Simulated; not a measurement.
**P, bcc: geometry optimisation**

The calculation used DFT, PBE, plane waves (420 eV) with PAW, scalar-relativistic.

k-point mesh 14×14×14, Fermi-Dirac smearing 0.1 eV, no spin polarisation. Cell and atoms relax.

Starting structure:

```
CELL_PARAMETERS angstrom
-1.56127 1.56127 1.56127
1.56127 -1.56127 1.56127
1.56127 1.56127 -1.56127
ATOMIC_POSITIONS crystal
P 0.00000 0.00000 0.00000
```

**Question.** What cell does the relaxation end in?

**Answer.** Im-3m with a = 3.053 Å; 14.23 Å³ per atom against 15.22 at the start (-6.5 %).

**Question.** How much energy does the relaxation gain?

**Answer.** 19.2 meV per atom.

Time and hardware: the PBE relaxation behind this needed 6.1 s on one thread of Intel Xeon Platinum 8259CL (Skylake/Cascade Lake). The host was shared with other jobs. The program was a development build.
